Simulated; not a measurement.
NiO2: relaxation step by step

The guess for NiO2 was made by a generator: ordered vacancies on the anion sites of rhenium trioxide (P4/mmm, No. 123) (occupants of the shared sites, in ratio, O: 2, vacant: 1). Lengths were set from tabulated atomic sizes, so they are only a guess.

```xyz
3
Lattice="3.8134 0.0000 0.0000 0.0000 3.8134 0.0000 0.0000 0.0000 3.8134" Properties=species:S:1:pos:R:3 pbc="T T T"
Ni    0.0000    0.0000    0.0000
O     1.9067    0.0000    0.0000
O     0.0000    1.9067    0.0000
```

Level of theory: DFT PBE, scalar-relativistic, plane waves, PAW. Cutoff 420 eV, Gaussian smearing, Γ-centred meshes. Cell and atoms relax first on a coarse mesh and then on a finer one. In between, the cell is made exact in the group found at 0.06 Å. In metals the finer mesh still leaves noise of several meV/atom or more. The steps can't lower the symmetry of their start. Collinear spin, starting moments Ni 2.0 μB.

Steps on the 4×4×4 mesh (3 atoms, 8 steps). The free energy counts from the last step; the plane-wave basis is renewed at times, which shifts energy and pressure.

```csv
step,ΔF (meV/atom),V (Å³/atom),P (GPa)
1,178.3,18.48,-13.10
2,65.0,17.42,-8.67
3,2.0,15.81,3.58
4,-2.4,16.48,-0.15
5,-2.4,16.53,-0.02
6,0.1,16.53,-0.31
7,0.1,16.58,0.03
8,0.0,16.58,0.05
```

The relaxed structure, after a last relaxation on the converged mesh:

```
Ni O
1.0
     3.53197    0.00000    0.00000
     0.00000    3.53197    0.00000
     0.00000    0.00000    4.22167
Ni O
1 2
Direct
  0.00000 0.00000 0.00000
  0.50000 0.00000 0.00000
  0.00000 0.50000 0.00000
```

The symmetry stays P4/mmm (No. 123). The volume per atom shrinks by 5.0 %, from 18.5 to 17.6 Å³. The shortest distance goes from 1.91 Å (Ni–O) to 1.77 Å (Ni–O). The ratio c/a of the conventional cell changes by a factor of 1.20. The energy falls by about 0.21 eV/atom (the start's value is from the coarse mesh). Around Ni lie 4 O at 1.77 Å; O has 2 Ni at 1.77 Å.

```json
{"Volume per atom": "17.6 Å³", "Density": "2.9 g/cm³", "Formation energy": "−0.15 eV/atom", "Gap on the 14×14×12 mesh of the 3-atom cell": "0 eV (a metal)", "Net moment per atom": "0.79 μB", "Moment by site": "Ni 1.0; O 0.6 (×2) μB"}
```

Formation energies are uncorrected and refer to the elements' standard structures at the same level (O₂ as a molecule).

The last run used collinear spin and Gaussian smearing of 0.10 eV. No dispersion correction is applied, so the spacing and binding between layers, chains or molecules are poorly described. In such compounds of Ni a zero gap at this level may well be an artefact, since no Hubbard U is applied. Another magnetic order may lie lower. A structure relaxed within its symmetry needn't be a true minimum. In all, the 4 runs took 9.8 min on 1 thread of Intel(R) Xeon(R) Platinum 8375C CPU @ 2.90GHz (Ice Lake), with other jobs on the host. Site moments count only spheres around the atoms; the net moment includes the space between them.
